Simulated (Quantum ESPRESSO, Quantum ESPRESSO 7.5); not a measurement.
**MgS, zinc blende or diamond type, strained in the (001) plane, stepped through biaxial strain in the plane**

Aim: how the results for MgS, zinc blende or diamond type, strained in the (001) plane change with biaxial strain in the plane.

Main program and level: Quantum ESPRESSO 7.5; plane-wave DFT, PBE, GBRV ultrasoft pseudopotentials.

Report form: the programs' logs are mostly left out.

The structure was built from a prototype and need not be the compound's stable phase.

## 1. Starting point

Symmetry: F-43m, No. 216, cubic system. Conventional cell: a = 5.700 Å, b = 5.700 Å, c = 5.700 Å, α = 90.00°, β = 90.00°, γ = 90.00°. Mg has 4 S at 2.47 Å nearest. Nearest to S lie 4 Mg at 2.47 Å. Farther neighbours and most contacts between anions are not listed.

Set-up: The cubic cell is relaxed first; each member is held at its strain in the plane while the axis along [001] relaxes. pwcond (ikind = 0) gives the complex bands along [001] at three points across. Fixed occupations.

Members -2, -1, 0, 1 and 2 took the same steps and show in the table alone.

## 2. Relaxing cell and ions of the reference

The bulk crystal is relaxed in cell and atoms; the members are built on its lattice constants.

The input, ref.vc.in:

```
&control
  prefix = 'ref.vc'
  outdir = './out'
  pseudo_dir = './pseudo'
  nstep = 40
  forc_conv_thr = 0.001
  calculation = 'vc-relax'
/
&system
  ibrav = 0
  nat = 4
  ntyp = 2
  ecutwfc = 50
  ecutrho = 250
  occupations = 'fixed'
/
&electrons
  conv_thr = 1e-10
  mixing_beta = 0.6
  electron_maxstep = 120
/
&ions
/
&cell
  press_conv_thr = 0.2
/
ATOMIC_SPECIES
  Mg  24.3050  mg_pbe_v1.4.uspp.F.UPF
  S   32.0600  s_pbe_v1.4.uspp.F.UPF
CELL_PARAMETERS angstrom
  4.03050865276332 0.00000000000000 0.00000000000000
  0.00000000000000 4.03050865276332 0.00000000000000
  0.00000000000000 0.00000000000000 5.70000000000000
ATOMIC_POSITIONS crystal
  Mg  0.000000000000 0.000000000000 0.000000000000
  S   0.500000000000 0.000000000000 0.250000000000
  Mg  0.500000000000 0.500000000000 0.500000000000
  S   0.000000000000 0.500000000000 0.750000000000
K_POINTS automatic
  6 6 6 0 0 0
```

Started as:

```
$ OMP_NUM_THREADS=1 mpirun -n 4 pw.x -nk 4 -in ref.vc.in > ref.vc.out
```

It took 62 s on 4 MPI ranks of Arm Neoverse V1, shared host; peak memory 0.46 GiB; 4.1 min of CPU time.

Little changed from the start: no atom moved by 0.005 Å and no cell edge by 0.1 %.

 The last row is no step: it is a fresh SCF in the final cell with a new plane-wave basis, +0 meV from the row before.

This step gave:

* free energy: -4071.6847 eV
* valence top, on the run's zero: 2.867 eV

## 3. Relaxing cell and ions, -4 %

What the set-up leaves free in this member is relaxed.

The input, m0.relax.in:

```
&control
  prefix = 'm0.relax'
  outdir = './out'
  pseudo_dir = './pseudo'
  nstep = 40
  forc_conv_thr = 0.001
  calculation = 'vc-relax'
/
&system
  ibrav = 0
  nat = 4
  ntyp = 2
  ecutwfc = 50
  ecutrho = 250
  occupations = 'fixed'
/
&electrons
  conv_thr = 1e-10
  mixing_beta = 0.6
  electron_maxstep = 120
/
&ions
/
&cell
  cell_dofree = 'z'
  press_conv_thr = 0.3
/
ATOMIC_SPECIES
  Mg  24.3050  mg_pbe_v1.4.uspp.F.UPF
  S   32.0600  s_pbe_v1.4.uspp.F.UPF
CELL_PARAMETERS angstrom
  3.86626565280000 0.00000000000000 0.00000000000000
  0.00000000000000 3.86626565280000 0.00000000000000
  0.00000000000000 0.00000000000000 5.69506109300000
ATOMIC_POSITIONS crystal
  Mg  0.000000000000 0.000000000000 0.000000000000
  S   0.500000000000 0.000000000000 0.250000011500
  Mg  0.500000000000 0.500000000000 0.500000000000
  S   0.000000000000 0.500000000000 0.749999988500
K_POINTS automatic
  6 6 6 0 0 0
```

Started as:

```
$ OMP_NUM_THREADS=1 mpirun -n 4 pw.x -nk 4 -in m0.relax.in > m0.relax.out
```

Elapsed: 85 s, on 4 MPI ranks; peak memory 0.45 GiB; 5.6 min of CPU time.

Relaxation path:

```csv
step,energy less that of the first step (eV),largest force (eV/Å),volume (Å³)
1,0.0000,0.0000,85.13
2,-0.0186,0.0000,85.82
3,-0.0404,0.0000,86.84
4,-0.0594,0.0000,88.39
5,-0.0632,0.0000,89.43
6,-0.0632,0.0000,89.45
7,-0.0644,0.0000,89.45
```

```csv
"conventional cell, symmetrised",before,after,change
a (Å),3.866,3.866,+0.0 %
b (Å),3.866,3.866,+0.0 %
c (Å),5.695,5.984,+5.1 %
volume (Å³/atom),21.28,22.36,+5.1 %
```

Final coordinates:

```xyz
4
Lattice="3.8663 0.0000 0.0000 0.0000 3.8663 0.0000 0.0000 0.0000 5.9842" Properties=species:S:1:pos:R:3 pbc="T T T"
Mg    0.0000    0.0000    0.0000
S     1.9331    0.0000    1.4961
Mg    1.9331    1.9331    2.9921
S     0.0000    1.9331    4.4882
```

 The last row is no step: it is a fresh SCF in the final cell with a new plane-wave basis, -1 meV from the row before.

Read from the output:

```
free energy                    : -4071.6299 eV
valence top, on the run's zero : 3.252 eV
```

## 4. SCF with pw.x, -4 %

The self-consistent run of this member.

The input, m0.scf.in:

```
&control
  prefix = 'm0.scf'
  outdir = './out'
  pseudo_dir = './pseudo'
  calculation = 'scf'
  tprnfor = .true.
/
&system
  ibrav = 0
  nat = 4
  ntyp = 2
  ecutwfc = 40
  ecutrho = 200
  occupations = 'fixed'
  nbnd = 20
/
&electrons
  conv_thr = 1e-09
  mixing_beta = 0.6
  electron_maxstep = 120
/
ATOMIC_SPECIES
  Mg  24.3050  mg_pbe_v1.4.uspp.F.UPF
  S   32.0600  s_pbe_v1.4.uspp.F.UPF
CELL_PARAMETERS angstrom
  3.86626565300000 0.00000000000000 0.00000000000000
  0.00000000000000 3.86626565300000 0.00000000000000
  0.00000000000000 0.00000000000000 5.98422387400000
ATOMIC_POSITIONS crystal
  Mg  0.000000000000 0.000000000000 0.000000000000
  S   0.500000000000 0.000000000000 0.249999995600
  Mg  0.500000000000 0.500000000000 0.500000000000
  S   0.000000000000 0.500000000000 0.750000004400
K_POINTS automatic
  6 6 6 0 0 0
```

Started as:

```
$ OMP_NUM_THREADS=1 mpirun -n 4 pw.x -nk 4 -in m0.scf.in > m0.scf.out
```

The job ended after 9.8 s (4 MPI ranks; peak memory 0.36 GiB).

Read from the output:

```
free energy                          : -4071.6235 eV
conduction bottom, on the run's zero : 6.632 eV
gap by band count                    : 3.380 eV
```

## 5. Complex bands with pwcond.x, -4 %

pwcond with ikind = 0 solves for the decaying states at each energy.

The input, m0.cbs.in:

```
&inputcond
  outdir = './out'
  prefixl = 'm0.scf'
  band_file = 'm0.cbs'
  ikind = 0
  ewind = 4.0
  epsproj = 1e-05
  nz1 = 7
  energy0 = 5.55
  denergy = -0.15
/
3
  0.00000000 0.00000000 1.00000000
  0.50000000 0.00000000 1.00000000
  0.50000000 0.50000000 1.00000000
45
```

Started as:

```
$ OMP_NUM_THREADS=1 mpirun -n 4 pwcond.x -in m0.cbs.in > m0.cbs.out
```

The job ended after 3 min (4 MPI ranks; peak memory 0.31 GiB; 12 min of CPU time).

K across = (0, 0) in the cell's reciprocal vectors; values within 0.0025 1/Å of each other count once, columns are sorted by size at each energy, a dash where no further value was kept. Im kz of the slowest decaying states against energy, zero at the highest filled level of the SCF mesh:

```csv
energy (eV),decay 1 (Å⁻¹),decay 2 (Å⁻¹),decay 3 (Å⁻¹)
-1.05,0.345,0.883,1.36
-0.90,0.173,0.87,1.35
-0.75,0.857,1.34,1.84
-0.45,0.83,1.31,1.82
-0.30,0.816,1.30,1.81
-0.15,0.107,0.802,1.28
0.00,0.06,0.148,0.787
0.15,0.176,0.251,0.773
0.45,0.214,0.398,0.743
0.60,0.227,0.444,0.728
0.75,0.237,0.48,0.712
0.90,0.245,0.51,0.696
1.05,0.25,0.535,0.68
1.20,0.254,0.556,0.663
1.50,0.256,0.589,0.628
1.65,0.254,0.601,0.61
1.80,0.251,0.59,0.612
1.95,0.246,0.571,0.621
2.10,0.24,0.55,0.629
2.40,0.221,0.506,0.639
2.55,0.208,0.482,0.643
2.70,0.193,0.457,0.646
2.85,0.174,0.43,0.648
3.00,0.151,0.401,0.648
3.30,0.072,0.333,0.647
3.45,0.293,0.645,0.857
3.60,0.246,0.643,0.833
3.75,0.185,0.64,0.808
3.90,0.087,0.636,0.782
4.05,0.631,0.755,1.45
4.35,0.619,0.698,1.42
4.50,0.612,0.667,1.40
4.65,0.605,0.634,1.39
4.80,0.596,1.37,-
4.95,0.562,0.588,1.36
5.25,0.104,0.476,0.567
5.40,0.125,0.426,0.556
5.55,0.14,0.369,0.544
```

K across = (1/2, 0) in the cell's reciprocal vectors; values within 0.0025 1/Å of each other count once, columns are sorted by size at each energy, a dash where no further value was kept. Im kz of the slowest decaying states against energy, zero at the highest filled level of the SCF mesh:

```csv
energy (eV),decay 1 (Å⁻¹),decay 2 (Å⁻¹),decay 3 (Å⁻¹)
-1.05,1.03,1.35,-
-0.90,0.989,1.33,2.10
-0.75,0.937,1.32,2.09
-0.45,0.169,0.781,1.29
-0.30,0.211,0.616,1.28
-0.15,0.243,0.479,1.26
0.00,0.268,0.702,1.25
0.15,0.289,0.784,1.24
0.45,0.322,0.861,1.21
0.60,0.335,0.883,1.19
0.75,0.345,0.898,1.18
0.90,0.354,0.909,1.16
1.05,0.362,0.917,1.15
1.20,0.368,0.922,1.13
1.50,0.376,0.926,1.10
1.65,0.379,0.926,1.08
1.80,0.38,0.925,1.06
1.95,0.38,0.922,1.05
2.10,0.38,0.919,1.03
2.40,0.375,0.909,0.996
2.55,0.371,0.903,0.979
2.70,0.367,0.897,0.961
2.85,0.361,0.89,0.943
3.00,0.354,0.882,0.925
3.30,0.337,0.864,0.887
3.45,0.326,0.854,0.868
3.60,0.314,0.844,0.848
3.75,0.3,0.828,0.834
3.90,0.284,0.808,0.822
4.05,0.266,0.787,0.811
4.35,0.221,0.743,0.786
4.50,0.192,0.72,0.772
4.65,0.156,0.697,0.758
4.80,0.104,0.673,0.744
4.95,0.648,0.729,1.68
5.25,0.594,0.697,1.65
5.40,0.565,0.68,1.64
5.55,0.534,0.662,1.62
```

K across = (1/2, 1/2) in the cell's reciprocal vectors; values within 0.0025 1/Å of each other count once, columns are sorted by size at each energy, a dash where no further value was kept. Table of Im kz of the slowest decaying states by energy, zero at the highest filled level of the SCF mesh:

```csv
energy (eV),decay 1 (Å⁻¹),decay 2 (Å⁻¹),decay 3 (Å⁻¹)
-1.05,0.225,0.285,2.08
-0.90,0.275,0.341,2.07
-0.75,0.313,0.376,2.06
-0.45,0.367,0.419,2.04
-0.30,0.388,0.432,2.02
-0.15,0.405,0.442,2.01
0.00,0.419,0.448,2.00
0.15,0.43,0.452,1.99
0.45,0.449,0.455,1.97
0.60,0.454,1.96,2.10
0.75,0.452,0.46,1.95
0.90,0.448,0.464,1.94
1.05,0.444,0.467,1.93
1.20,0.438,0.469,1.92
1.50,0.422,0.47,1.89
1.65,0.413,0.469,1.88
1.80,0.403,0.467,1.87
1.95,0.391,0.464,1.86
2.10,0.379,0.46,1.85
2.40,0.349,0.451,1.82
2.55,0.332,0.445,1.81
2.70,0.313,0.438,1.80
2.85,0.292,0.431,1.79
3.00,0.268,0.422,1.78
3.30,0.207,0.403,1.75
3.45,0.167,0.392,1.74
3.60,0.109,0.379,1.73
3.75,0.366,1.72,1.92
3.90,0.352,1.71,1.92
4.05,0.336,1.69,1.91
4.35,0.3,1.67,1.89
4.50,0.279,1.66,1.88
4.65,0.255,1.64,1.87
4.80,0.228,1.63,1.86
4.95,0.196,1.62,1.85
5.25,0.084,0.099,1.59
5.40,0.112,1.58,1.82
5.55,0.13,1.56,1.82
```

## 6. Variable-cell relaxation, -3 %

The input, m1.relax.in:

```
&control
  prefix = 'm1.relax'
  outdir = './out'
  pseudo_dir = './pseudo'
  nstep = 40
  forc_conv_thr = 0.001
  calculation = 'vc-relax'
/
&system
  ibrav = 0
  nat = 4
  ntyp = 2
  ecutwfc = 50
  ecutrho = 250
  occupations = 'fixed'
/
&electrons
  conv_thr = 1e-10
  mixing_beta = 0.6
  electron_maxstep = 120
/
&ions
/
&cell
  cell_dofree = 'z'
  press_conv_thr = 0.3
/
ATOMIC_SPECIES
  Mg  24.3050  mg_pbe_v1.4.uspp.F.UPF
  S   32.0600  s_pbe_v1.4.uspp.F.UPF
CELL_PARAMETERS angstrom
  3.90653925335000 0.00000000000000 0.00000000000000
  0.00000000000000 3.90653925335000 0.00000000000000
  0.00000000000000 0.00000000000000 5.69506109300000
ATOMIC_POSITIONS crystal
  Mg  0.000000000000 0.000000000000 0.000000000000
  S   0.500000000000 0.000000000000 0.250000011500
  Mg  0.500000000000 0.500000000000 0.500000000000
  S   0.000000000000 0.500000000000 0.749999988500
K_POINTS automatic
  6 6 6 0 0 0
```

Started as:

```
$ OMP_NUM_THREADS=1 mpirun -n 4 pw.x -nk 4 -in m1.relax.in > m1.relax.out
```

Wall time 85 s (4 MPI ranks); peak memory 0.44 GiB.

Relaxation path:

```csv
step,energy less that of the first step (eV),largest force (eV/Å),volume (Å³)
1,0.0000,0.0000,86.91
2,-0.0097,0.0000,87.41
3,-0.0212,0.0000,88.16
4,-0.0320,0.0000,89.28
5,-0.0351,0.0000,90.26
6,-0.0351,0.0000,90.28
7,-0.0360,0.0000,90.28
```

```csv
"conventional cell, symmetrised",before,after,change
a (Å),3.907,3.907,-0.0 %
b (Å),3.907,3.907,-0.0 %
c (Å),5.695,5.916,+3.9 %
volume (Å³/atom),21.73,22.57,+3.9 %
```

Final coordinates:

```xyz
4
Lattice="3.9065 0.0000 0.0000 0.0000 3.9065 0.0000 0.0000 0.0000 5.9157" Properties=species:S:1:pos:R:3 pbc="T T T"
Mg    0.0000    0.0000    0.0000
S     1.9533    0.0000    1.4789
Mg    1.9533    1.9533    2.9579
S     0.0000    1.9533    4.4368
```

 The last row is no step: it is a fresh SCF in the final cell with a new plane-wave basis, -1 meV from the row before.

Numbers from this step:

* free energy: -4071.6546 eV
* valence top, on the run's zero: 3.134 eV

## 7. Ground state, -3 %

The input, m1.scf.in:

```
&control
  prefix = 'm1.scf'
  outdir = './out'
  pseudo_dir = './pseudo'
  calculation = 'scf'
  tprnfor = .true.
/
&system
  ibrav = 0
  nat = 4
  ntyp = 2
  ecutwfc = 40
  ecutrho = 200
  occupations = 'fixed'
  nbnd = 20
/
&electrons
  conv_thr = 1e-09
  mixing_beta = 0.6
  electron_maxstep = 120
/
ATOMIC_SPECIES
  Mg  24.3050  mg_pbe_v1.4.uspp.F.UPF
  S   32.0600  s_pbe_v1.4.uspp.F.UPF
CELL_PARAMETERS angstrom
  3.90653925300000 0.00000000000000 0.00000000000000
  0.00000000000000 3.90653925300000 0.00000000000000
  0.00000000000000 0.00000000000000 5.91572100000000
ATOMIC_POSITIONS crystal
  Mg  0.000000000000 0.000000000000 0.000000000000
  S   0.500000000000 0.000000000000 0.249999999500
  Mg  0.500000000000 0.500000000000 0.500000000000
  S   0.000000000000 0.500000000000 0.750000000500
K_POINTS automatic
  6 6 6 0 0 0
```

Started as:

```
$ OMP_NUM_THREADS=1 mpirun -n 4 pw.x -nk 4 -in m1.scf.in > m1.scf.out
```

Wall time 9.8 s (4 MPI ranks); peak memory 0.35 GiB; 39 s of CPU time.

This step gave:

* free energy: -4071.6483 eV
* conduction bottom, on the run's zero: 6.523 eV
* gap by band count: 3.389 eV

## 8. Complex bands with pwcond.x, -3 %

m1.cbs.in is the input of step 5 with these lines changed:

```diff
@@ -2,4 +2,4 @@
   outdir = './out'
-  prefixl = 'm0.scf'
-  band_file = 'm0.cbs'
+  prefixl = 'm1.scf'
+  band_file = 'm1.cbs'
   ikind = 0
```

Started as:

```
$ OMP_NUM_THREADS=1 mpirun -n 4 pwcond.x -in m1.cbs.in > m1.cbs.out
```

Wall time 2.8 min (4 MPI ranks); peak memory 0.3 GiB; 11 min of CPU time.

K across = (0, 0) in the cell's reciprocal vectors; values within 0.0025 1/Å of each other count once, columns are sorted by size at each energy, a dash where no further value was kept. Im kz of the slowest decaying states against energy, zero at the highest filled level of the SCF mesh:

```csv
energy (eV),decay 1 (Å⁻¹),decay 2 (Å⁻¹),decay 3 (Å⁻¹)
-1.05,0.316,0.862,1.36
-0.75,0.837,1.33,1.83
-0.45,0.811,1.30,1.81
-0.15,0.07,0.784,1.27
0.00,0.03,0.127,0.77
0.15,0.162,0.244,0.756
0.45,0.205,0.392,0.727
0.90,0.24,0.506,0.682
1.20,0.251,0.552,0.65
1.50,0.254,0.585,0.616
1.80,0.251,0.579,0.609
2.10,0.24,0.54,0.626
2.40,0.222,0.497,0.638
2.70,0.194,0.448,0.645
3.00,0.153,0.393,0.648
3.30,0.076,0.327,0.647
3.60,0.24,0.643,0.818
4.05,0.632,0.739,1.43
4.35,0.621,0.68,1.40
4.65,0.606,0.614,1.37
4.95,0.539,0.589,1.34
5.25,0.1,0.45,0.569
5.55,0.141,0.334,0.546
```

## 9. Variable-cell relaxation, 3 %

The input, m7.relax.in:

```
&control
  prefix = 'm7.relax'
  outdir = './out'
  pseudo_dir = './pseudo'
  nstep = 40
  forc_conv_thr = 0.001
  calculation = 'vc-relax'
/
&system
  ibrav = 0
  nat = 4
  ntyp = 2
  ecutwfc = 50
  ecutrho = 250
  occupations = 'fixed'
/
&electrons
  conv_thr = 1e-10
  mixing_beta = 0.6
  electron_maxstep = 120
/
&ions
/
&cell
  cell_dofree = 'z'
  press_conv_thr = 0.3
/
ATOMIC_SPECIES
  Mg  24.3050  mg_pbe_v1.4.uspp.F.UPF
  S   32.0600  s_pbe_v1.4.uspp.F.UPF
CELL_PARAMETERS angstrom
  4.14818085665000 0.00000000000000 0.00000000000000
  0.00000000000000 4.14818085665000 0.00000000000000
  0.00000000000000 0.00000000000000 5.69506109300000
ATOMIC_POSITIONS crystal
  Mg  0.000000000000 0.000000000000 0.000000000000
  S   0.500000000000 0.000000000000 0.250000011500
  Mg  0.500000000000 0.500000000000 0.500000000000
  S   0.000000000000 0.500000000000 0.749999988500
K_POINTS automatic
  6 6 6 0 0 0
```

Started as:

```
$ OMP_NUM_THREADS=1 mpirun -n 4 pw.x -nk 4 -in m7.relax.in > m7.relax.out
```

Run time: 1.7 min. Hardware: 4 MPI ranks; peak memory 0.47 GiB.

Relaxation path:

```csv
step,energy less that of the first step (eV),largest force (eV/Å),volume (Å³)
1,0.0000,0.0000,98.00
2,-0.0061,0.0000,97.59
3,-0.0120,0.0000,97.13
4,-0.0196,0.0000,96.45
5,-0.0279,0.0000,95.43
6,-0.0334,0.0000,93.91
7,-0.0335,0.0000,93.68
8,-0.0328,0.0000,93.68
```

```csv
"conventional cell, symmetrised",before,after,change
a (Å),4.148,4.148,+0.0 %
b (Å),4.148,4.148,+0.0 %
c (Å),5.695,5.444,-4.4 %
volume (Å³/atom),24.50,23.42,-4.4 %
```

Final coordinates:

```xyz
4
Lattice="4.1482 0.0000 0.0000 0.0000 4.1482 0.0000 0.0000 0.0000 5.4439" Properties=species:S:1:pos:R:3 pbc="T T T"
Mg    0.0000    0.0000    0.0000
S     2.0741    0.0000    1.3610
Mg    2.0741    2.0741    2.7220
S     0.0000    2.0741    4.0829
```

 The last row is no step: it is a fresh SCF in the final cell with a new plane-wave basis, +1 meV from the row before.

Read from the output:

* free energy: -4071.6611 eV
* valence top, on the run's zero: 2.878 eV

## 10. Ground state, 3 %

The input, m7.scf.in:

```
&control
  prefix = 'm7.scf'
  outdir = './out'
  pseudo_dir = './pseudo'
  calculation = 'scf'
  tprnfor = .true.
/
&system
  ibrav = 0
  nat = 4
  ntyp = 2
  ecutwfc = 40
  ecutrho = 200
  occupations = 'fixed'
  nbnd = 20
/
&electrons
  conv_thr = 1e-09
  mixing_beta = 0.6
  electron_maxstep = 120
/
ATOMIC_SPECIES
  Mg  24.3050  mg_pbe_v1.4.uspp.F.UPF
  S   32.0600  s_pbe_v1.4.uspp.F.UPF
CELL_PARAMETERS angstrom
  4.14818085700000 0.00000000000000 0.00000000000000
  0.00000000000000 4.14818085700000 0.00000000000000
  0.00000000000000 0.00000000000000 5.44390650700000
ATOMIC_POSITIONS crystal
  Mg  0.000000000000 0.000000000000 0.000000000000
  S   0.500000000000 0.000000000000 0.250000024600
  Mg  0.500000000000 0.500000000000 0.500000000000
  S   0.000000000000 0.500000000000 0.749999975400
K_POINTS automatic
  6 6 6 0 0 0
```

Started as:

```
$ OMP_NUM_THREADS=1 mpirun -n 4 pw.x -nk 4 -in m7.scf.in > m7.scf.out
```

The job ended after 9.7 s (4 MPI ranks; peak memory 0.36 GiB; 38 s of CPU time).

Read from the output:

| Property | Result |
| --- | --- |
| free energy | -4071.6542 eV |
| conduction bottom, on the run's zero | 6.046 eV |
| gap by band count | 3.168 eV |

## 11. Complex band structure, 3 %

m7.cbs.in is the input of step 8 with these lines changed:

```diff
@@ -2,4 +2,4 @@
   outdir = './out'
-  prefixl = 'm1.scf'
-  band_file = 'm1.cbs'
+  prefixl = 'm7.scf'
+  band_file = 'm7.cbs'
   ikind = 0
```

Started as:

```
$ OMP_NUM_THREADS=1 mpirun -n 4 pwcond.x -in m7.cbs.in > m7.cbs.out
```

Run time: 3 min. Hardware: 4 MPI ranks; peak memory 0.3 GiB; 12 min of CPU time.

[end of part 1 of 2]

[Logs are printed without paths, hosts, clocks, repeated set-up lines and the standing remarks that a program may print on its own settings, such as how far it seeks lower states.]

[Hosts, paths, dates, database ids (printed as entryN), source tags and the programs' standing remarks are cut or masked in the printed files.]

[Maps of the electrostatic potential energy from the unnamed code leave out the sawtooth potential of an applied field or a dipole correction, so their vacuum need not be flat; planar profiles and work functions include it.]
